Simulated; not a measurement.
## Ligand exchange: C4H8 + GeH2(SH)2 → C3H6S + GeH2(CH3)(SH)

Species: C4H8 (1-butene) `C=CCC`, singlet; GeH2(SH)2, singlet; C3H6S (allyl mercaptan) `C=CCS`, singlet; GeH2(CH3)(SH), singlet. The partners trade CH3 for SH: C–CH3 and Ge–SH bonds give way to C–SH and Ge–CH3.

Shapes, held fixed at every level: PBE0-D4/def2-TZVP. Flexible molecules stand in one conformer, not always the lowest. Programs: an electronic-structure code. The zero-point and thermal change to 298 K, harmonic and unscaled (PBE0-D4/def2-TZVP), is -3.8 kJ/mol.

Question: Estimate ΔH(298 K) of this reaction.

Answer: The highest level, CCSD(T)/def2-TZVPP, gives ΔH(298 K) = +61.2 kJ/mol; the levels span +61.2 to +72.4. The column of differences is taken from that level and isn't an error. No measured value is set beside it here. Relativity is left out for Ge. Outer-core shells of Ge are correlated in most correlated rows, in sets that cover them unevenly. Core time is wall time times threads, on shared x86 and Arm servers, and rough.

| level | kind | ΔH(298 K) (kJ/mol) | less CCSD(T)/def2-TZVPP | core time (sum over the molecules) |
| --- | --- | --- | --- | --- |
| SPW92/def2-TZVPP | LDA | +63.9 | +2.7 | 8.4 s |
| r2SCAN-D4/def2-TZVPP | meta-GGA | +65.0 | +3.8 | 31 s |
| B3LYP-D4/def2-TZVPP | global hybrid | +64.0 | +2.8 | 30 s |
| wB97M-V/def2-TZVPP | range-separated hybrid | +62.6 | +1.4 | 72 s |
| wB97X-V/def2-TZVPP | range-separated hybrid | +62.4 | +1.2 | 50 s |
| MP2/def2-SVP | perturbation theory | +72.4 | +11.2 | – |
| MP2/def2-TZVPP | perturbation theory | +61.2 | 0.0 | – |
| CCSD(T)/def2-TZVPP | coupled cluster or CI | +61.2 | 0.0 | 6.4 min |

The exchange is clearly endothermic at every level, and the small thermal term shows that the cost is electronic: carbon holds on to methyl and germanium to thiolate. Carbon's compact orbitals overlap better with another carbon than with the larger, more diffuse orbitals of sulfur, while the more electropositive germanium gains from a polar bond to sulfur, probably helped by some lone-pair donation into its σ* orbitals. The allylic position is kept on both sides, so its influence should largely cancel.

With the number of bonds conserved and all species closed-shell, even the local functional lies close to coupled cluster. The outlier is MP2 in the small basis, which falls from +72.4 to +61.2 kJ/mol in the larger one, probably because polarisation and correlation around sulfur and germanium are then better described. MP2 and CCSD(T) coincide in that larger basis, so correlation beyond second order has little net effect here, but their agreement doesn't establish that the basis-set limit has been reached.

Time and hardware: 32 timed runs behind this (inputs of 7 to 12 atoms) took 0.65 s to 1.8 min of wall time each (median 4.2 s), on 2 to 4 threads of AMD EPYC 7R13 or Arm Neoverse V2 (where recorded), plus one NVIDIA H100 GPU for one of the runs. For example: CCSD(T)/def2-SVP single point (4 runs), 1.5 to 3.6 s each on 2 to 4 threads; B3LYP-D4/def2-TZVPP single point (4 runs), 2.6 to 4 s each on 2 to 4 threads; wB97M-V/def2-TZVPP single point (4 runs), 6.5 to 9.5 s each on 2 to 4 threads; PBE0-D4/def2-TZVP vibrational analysis (4 runs), 44 s to 1.8 min each on 2 to 4 threads. The times give a sense of scale, and aren't a controlled comparison. Some hosts and some GPUs were shared, so the times are rough. The program was a development build.
